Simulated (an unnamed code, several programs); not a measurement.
Energy against volume for La₂AsN as one 4-atom ordering (P4/mmm) on the rocksalt lattice, at fixed shape and fractional coordinates, computed by several methods (PBE and r2SCAN, where shown, with plane waves in the unnamed code); the cell shown is that of r2SCAN. With free coordinates or axes held, a curve is too stiff, and on another method's shape its minimum isn't the method's own volume. It is tetragonal, P4/mmm (No. 123); conventional cell a = 4.117 Å, c = 5.839 Å, 24.74 Å³ an atom. Around N lie 6 La at 2.91–2.92 Å; around La lie 4 As at 2.91 Å and 2 N at 2.92 Å; around As lie 6 La at 2.91–2.92 Å; around La lie 4 N at 2.91 Å and 2 As at 2.92 Å. No spin polarisation and no zero-point or thermal motion; the cell was built from a prototype and may be hypothetical. Energies count from each curve's lowest point; fits are third-order Birch-Murnaghan.

```xyz
4
Lattice="4.1170 0.0000 0.0000 0.0000 4.1170 0.0000 0.0000 0.0000 5.8394" Properties=species:S:1:pos:R:3 pbc="T T T"
N     0.0000    0.0000    0.0000
La    0.0000    0.0000    2.9197
As    2.0585    2.0585    2.9197
La    2.0585    2.0585    0.0000
```

r2SCAN, on the shape of its own relaxed cell:
```csv
V (Å³/atom),E (meV/atom)
23.259,26.49
24.001,6.30
24.744,0.00
25.486,5.68
26.228,21.67
```
V₀ = 24.74 Å³ an atom and B₀ = 86 GPa.

light PBE (260 eV and a coarse mesh), on the shape of the cell shown:
```csv
V (Å³/atom),E (meV/atom)
22.764,38.51
23.754,5.52
24.744,0.00
25.734,27.73
26.723,38.79
27.713,55.05
```
The points scatter about the fit by more than 0.3 meV an atom, since at so low a cutoff the number of plane waves jumps with the volume, so no fit is quoted.

Task: PBE, on the shape of its own relaxed cell, gives
```
V (Å³/atom)  E (meV/atom)
     23.249         24.22
     23.991          5.70
     24.733          0.00
     25.475          5.20
     26.217         19.96
```
What equilibrium volume and bulk modulus follow?

Result: V₀ = 24.73 Å³ an atom and B₀ = 79 GPa.

Wall times with 4 atoms in the input, where recorded: PBE single point (11 runs), 0.61 to 2.8 s each; r2SCAN single point (5 runs), 6.6 to 7.3 s each. They ran on 2 threads of Arm Neoverse V2. Launch command: `dft run input.yaml --threads 2 --pin off --max-ram 2764MiB --backend cpu --events-out ev --progress --plain --runs-dir out`. Each time covers all that its run computed. The hosts were shared with other jobs. The unnamed code was a development build.
